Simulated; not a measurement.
Computed with an electronic-structure code, DFT PBE, scalar-relativistic, plane waves, PAW. All cells share a 420 eV cutoff and Γ-centred k meshes spaced at most about 0.3 Å⁻¹ (about 0.25 or finer for metals, 2π included). Cells run with spin keep no moment; the others have no spin polarisation.

These are static total energies at zero pressure.

Compare these two cells of H4RuCl, each relaxed at this level.

1. Space group P4/mmm (No. 123), tetragonal, a = 2.751 Å, c = 8.941 Å. H is surrounded by 2 Ru at 1.76 Å, 4 H at 1.95 Å and 1 H at 2.21 Å; around Ru lie 8 H at 1.76 Å; around Cl lie 4 Cl at 2.75 Å.

2. Space group P6/mmm (No. 191), hexagonal, a = 3.098 Å, c = 5.500 Å. H has 1 H at 1.68 Å, 3 H at 1.79 Å, 3 Ru at 1.98 Å, 3 H at 2.45 Å and 3 Cl at 2.62 Å; Ru has 12 H at 1.98 Å and 2 Cl at 2.75 Å; around Cl lie 12 H at 2.62 Å and 2 Ru at 2.75 Å.

Question: Which would you expect to be lower, and how large is the difference?

Answer: Cell 1 is lower, by 260 meV/atom. Cell 1 has space group P4/mmm (No. 123), 11.3 Å³/atom and no gap on its mesh; cell 2 has space group P6/mmm (No. 191), 7.6 Å³/atom and no gap. Counting Cl or H atoms around Ru (for each partner element, those within 1.25 times its shortest distance or 1.15 times the sum of covalent radii, where it is the nearest in units of that sum or under 1.3), cell 1 has Ru 8 and cell 2 has Ru 14. Even the lower one lies +0.21 eV/atom against the reference forms of the elements (uncorrected), so neither is stable at this level. Both come from invented guesses. Shaken at random and relaxed again, cell 1 came back.

Weakly bound directions are ill-defined at this level, which has no dispersion term (P4/mmm), and this can change margins and order among such cells. With hydrogen, zero-point motion can shift such differences by 10 meV/atom or more. Cells without such a test can be saddle points.
